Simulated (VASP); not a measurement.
# Fe: convergence, energy at fixed spin moment

Fe, P6_3/mmc (no. 194), 2 atoms in the cell. LDA, fixed spin moment; PAW potentials Fe (LDA set). VASP 6.6.1.

Wanted: energies at fixed moments within 2 meV/atom; moment left free within 0.06 muB per cell.

POSCAR:
```
Fe
1.0
    2.4341575853      0.0000000000      0.0000000000
   -1.2170787927      2.1080423057      0.0000000000
    0.0000000000      0.0000000000      3.8419344700
Fe
2
Direct
    0.6666666667      0.3333333333      0.7500000000
    0.3333333333      0.6666666667      0.2500000000
```

The series start from Electronic algorithm: Normal; Cutoff (eV): 400; Smearing: MP 0.1; k-point spacing (1/Å): 0.24. Each series keeps the choices made before it, and each single choice may use up half of a tolerance. Times cover all steps of a run.

## Electronic algorithm

| Electronic algorithm | Energies at fixed moments, largest deviation (meV/atom) | Moment left free (muB per cell) | Time (s) |
|---|---|---|---|
| Normal | 0.0 | 0.000 | 44 |
| Fast | 0.0 | 0.000 | 37 |

Chosen: Fast; it saves 7.6 s of 44.

## Cutoff (eV)

| Cutoff (eV) | Energies at fixed moments, largest deviation (meV/atom) | Moment left free (muB per cell) | Time (s) |
|---|---|---|---|
| 300 | 1.8 | 0.000 | 32 |
| 350 | 1.0 | 0.000 | 33 |
| 400 | 0.1 | 0.000 | 37 |
| 450 | 0.0 | 0.000 | 49 |
| 520 | 0.1 | 0.000 | 53 |
| 600 (reference) | 0.0 | 0.000 | 61 |

Chosen: 400, the loosest value from which every tighter one stays within half of the tolerance.

## Smearing

| Smearing | Energies at fixed moments, largest deviation (meV/atom) | Moment left free (muB per cell) | Time (s) |
|---|---|---|---|
| MP 0.2 | 2.0 | 0.000 | 38 |
| MP 0.1 | 3.5 | 0.000 | 37 |
| MP 0.05 | 3.8 | 0.000 | 36 |
| tetrahedron (reference) | 0.0 | 0.000 | 47 |

Chosen: tetrahedron; the one before it in the list is off by more than half of the tolerance.

## k-point spacing (1/Å)

| k-point spacing (1/Å) | Energies at fixed moments, largest deviation (meV/atom) | Moment left free (muB per cell) | Time (s) |
|---|---|---|---|
| 0.4 | 15.9 | 0.000 | 24 |
| 0.3 | 7.5 | 0.000 | 35 |
| 0.24 | 2.3 | 0.000 | 47 |
| 0.19 | 0.9 | 0.000 | 83 |
| 0.15 | 0.2 | 0.000 | 126 |
| 0.12 (reference) | 0.0 | 0.000 | 229 |

Chosen: 0.19.

## All choices together

| Input | Energies at fixed moments, largest deviation (meV/atom) | Moment left free (muB per cell) | Time (s) |
|---|---|---|---|
| default cutoff, precision and threshold on a coarse mesh (naive) | 41.7 | 0.396 | 10 |
| chosen settings | 1.0 | 0.000 | 83 |
| reference settings throughout | 0.0 | 0.000 | 341 |

The tolerance is met.

Values of the reference run: Energies at fixed moments: 0, 60.73, 209.9, 384.2, 542.7, 931.8 meV/atom, against the smallest moment.

## The input

INCAR.step1:
```
SYSTEM = Fe
  PREC = Accurate
  ENCUT = 400
  EDIFF = 1E-7
  NELM = 200
  ALGO = Fast
  ISMEAR = -5
  SIGMA = 0.05
  LREAL = .FALSE.
  LASPH = .TRUE.
  LMAXMIX = 4
  LORBIT = 11
  LWAVE = .FALSE.
  LCHARG = .FALSE.
  GGA = CA
  VOSKOWN = 1
  ISPIN = 2
  ISIF = 2
  NUPDOWN = 0.0
  MAGMOM = 0 0
```

INCAR.step2, as INCAR.step1 but for:
```
- NUPDOWN = 0.0
- MAGMOM = 0 0
+ NUPDOWN = 1.2
+ MAGMOM = 0.6 0.6
```

INCAR.step3 to INCAR.step6 change the same tags again: MAGMOM = 1.2 1.2, 1.8 1.8, 2.4 2.4, 3 3; NUPDOWN = 2.4, 3.6, 4.8, 6.0.

INCAR.step7, as INCAR.step6 but for:
```
- NUPDOWN = 6.0
```

KPOINTS:
```
Automatic mesh
0
Gamma
  16 16 9
  0 0 0
```

Commands (each step's output is kept before the next begins):
```
cat potpaw_LDA.64/Fe/POTCAR > POTCAR
cp INCAR.step1 INCAR
mpirun -np 4 vasp_std > vasp.out
rm WAVECAR CHG
cp INCAR.step2 INCAR
mpirun -np 4 vasp_std > vasp.out
rm WAVECAR CHG
cp INCAR.step3 INCAR
mpirun -np 4 vasp_std > vasp.out
rm WAVECAR CHG
cp INCAR.step4 INCAR
mpirun -np 4 vasp_std > vasp.out
rm WAVECAR CHG
cp INCAR.step5 INCAR
mpirun -np 4 vasp_std > vasp.out
rm WAVECAR CHG
cp INCAR.step6 INCAR
mpirun -np 4 vasp_std > vasp.out
rm WAVECAR CHG
cp INCAR.step7 INCAR
mpirun -np 4 vasp_std > vasp.out
```

Limits: Only the total moment is fixed, so points can lie on different arrangements of the site moments; smearing was compared on the starting mesh, so part of its differences there is mesh error.

The chosen input took VASP 6.6.1 83 s on 4 cores (Intel Xeon 6975P-C (Granite Rapids)), a shared host.
